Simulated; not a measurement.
The system is TePd.

```
Pd Te
1.0
     0.00000    3.31060    3.31060
     3.31060    0.00000    3.31060
     3.31060    3.31060    0.00000
Pd Te
1 1
Cartesian
  0.0000 0.0000 0.0000
  1.6553 1.6553 1.6553
```

Measurements of this composition are mostly on another form, of space group No. 194.

Base run:

```yaml
Program: an electronic-structure code
Functional: LDA
Potentials_or_basis: built-in PAW
Cutoff: 420 eV
Density_cutoff: 1680 eV
k_mesh: 7 × 7 × 7
Occupations: fermi-dirac, width 0.05 eV
Spin: no spin polarisation
Hubbard_terms: Pd d U = 8 eV
```

Its results: band gap on the k mesh none (metal or under the smearing width); pressure -11.7 GPa.

Problem. The run is repeated on the same cell with these changes: hubbard terms from Pd d U = 8 eV to Pd d U = 2 eV. What comes out?

Solution. Band gap on the k mesh none (metal or under the smearing width); pressure -12.5 GPa.

Caveats: U without spin polarisation on a metal has little footing; the PAW data sets come from PBE, with cores solved anew for the run's functional, which leaves a small shift of forces and pressure; the U is typed as a test and isn't derived for this compound.

Not every run made on this cell is shown here.

Run times: of two timed runs behind this (LDA+U band structure; inputs of 2 atoms), the shorter took 7.9 s of wall time and the longer 8.4 s, on 2 threads of Arm Neoverse V1. Launch command: `dft run input.yaml --threads 2 --pin off --max-ram 5632MiB --backend cpu --events-out ev --progress --plain --runs-dir out`. The hosts were shared with other jobs. The program was a development build.
